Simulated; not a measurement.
All numbers below come from DFT PBE, scalar-relativistic, plane waves, PAW. Settings: cutoff 420 eV, Γ-centred meshes spaced at most about 0.3 Å⁻¹, and about 0.25 Å⁻¹ or finer for metals (2π included), Gaussian smearing. Spin is collinear in cells that carry moments; the others ran without spin or lost their moments.

Temperature and zero-point effects are left out.

Question: Which of these relaxed structures of ScTeI4 is the lowest in energy?
A. (no moments) Space group P6/mmm (No. 191), hexagonal, a = 6.836 Å, c = 5.875 Å. Around Sc lie 2 Te at 2.94 Å; Te has 2 Sc at 2.94 Å; I is surrounded by 2 I at 2.93–2.95 Å.
B. (no moments) Space group Cmmm (No. 65), orthorhombic, a = 9.768 Å, b = 11.820 Å, c = 4.615 Å. Sc is surrounded by 2 I at 2.75 Å and 4 I at 3.02 Å; Te is surrounded by 2 I at 2.93 Å; around I on a site of symmetry 2mm lie 1 Te at 2.93 Å and 2 Sc at 3.02 Å; around I on a site of symmetry m2m lies 1 Sc at 2.75 Å.
C. (no moments) Space group P-6m2 (No. 187), hexagonal, a = 8.861 Å, c = 5.598 Å. Sc has 3 I at 2.75 Å and 2 Te at 2.80 Å; around Te lie 2 Sc at 2.80 Å; I on a site of symmetry -6m2 is surrounded by 6 I at 3.66 Å; I on a site of symmetry mm2 has 1 Sc at 2.75 Å and 2 I at 3.66 Å.

Answer: B. The next of these, C, lies 155 meV/atom higher. A holds I–I chains (shortest 2.93 Å) (bonds between like non-metal atoms; other contacts aren't counted). All come from invented guesses.

No dispersion correction is applied, so the spacing and binding between layers, chains or molecules are poorly described (Cmmm, P-6m2), and this can change margins and order among such cells. Spin–orbit coupling, which can matter for I and Te, is left out. In Cmmm, P6/mmm an odd number of electrons in the primitive cell allows no gap without spin; a larger cell or a magnetic state could open one. A magnetic state wasn't ruled out in cells without spin, among them Cmmm, P6/mmm. The magnetic state reached may not be the lowest. Cells relaxed within their symmetry can be saddle points. Some structure types and database cells were kept out of the candidates from the start, so a known form may be missing.
